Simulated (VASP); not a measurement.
A run of VASP 6.6.1:

Contents of INCAR:

```
  ALGO = Normal
  EDIFF = 1E-7
  ENCUT = 520
  ISIF = 2
  ISMEAR = -1
  LASPH = T
  LCHARG = F
  LMAXMIX = 4
  LREAL = F
  LWAVE = F
  NBANDS = 15
  NELM = 100
  PREC = Accurate
  SIGMA = 0.05
```

Contents of KPOINTS:

```
k-points
0
Gamma
  7 7 7
```

Contents of POSCAR:

```
CsRe
1.0
    0.0000000000      3.4223023900      3.4223023900
    3.4223023900      0.0000000000      3.4223023900
    3.4223023900      3.4223023900      0.0000000000
Cs Re
1 1
Direct
    0.2500000000      0.2500000000      0.2500000000
    0.5000000000      0.5000000000      0.5000000000
```

Contents of KPOINTS_OPT:

```
path GXWKGLUWLK,UX
10
line-mode
reciprocal
 0.0000000000  0.0000000000  0.0000000000  G
 0.5000000000  0.0000000000  0.5000000000  X

 0.5000000000  0.0000000000  0.5000000000  X
 0.5000000000  0.2500000000  0.7500000000  W

 0.5000000000  0.2500000000  0.7500000000  W
 0.3750000000  0.3750000000  0.7500000000  K

 0.3750000000  0.3750000000  0.7500000000  K
 0.0000000000  0.0000000000  0.0000000000  G

 0.0000000000  0.0000000000  0.0000000000  G
 0.5000000000  0.5000000000  0.5000000000  L

 0.5000000000  0.5000000000  0.5000000000  L
 0.6250000000  0.2500000000  0.6250000000  U

 0.6250000000  0.2500000000  0.6250000000  U
 0.5000000000  0.2500000000  0.7500000000  W

 0.5000000000  0.2500000000  0.7500000000  W
 0.5000000000  0.5000000000  0.5000000000  L

 0.5000000000  0.5000000000  0.5000000000  L
 0.3750000000  0.3750000000  0.7500000000  K

 0.6250000000  0.2500000000  0.6250000000  U
 0.5000000000  0.0000000000  0.5000000000  X
```

Potentials or basis: VASP PAW LDA potentials, release 64 (Cs_sv, Re).

Launch:

```sh
$ cat potpaw_LDA.64/Cs_sv/POTCAR potpaw_LDA.64/Re/POTCAR > POTCAR
$ mpirun -np 1 vasp_std > vasp.out
```

Hardware: 1 thread of Intel(R) Xeon(R) Platinum 8259CL CPU @ 2.50GHz (Skylake/Cascade Lake), with other jobs on the host.

Task: Estimate the wall time of this run.

Result: Run time: 68 s on 1 thread of Intel(R) Xeon(R) Platinum 8259CL CPU @ 2.50GHz (Skylake/Cascade Lake), on a shared host, peak memory 0.19 GiB. Counts: scf iterations 57, k points 20.
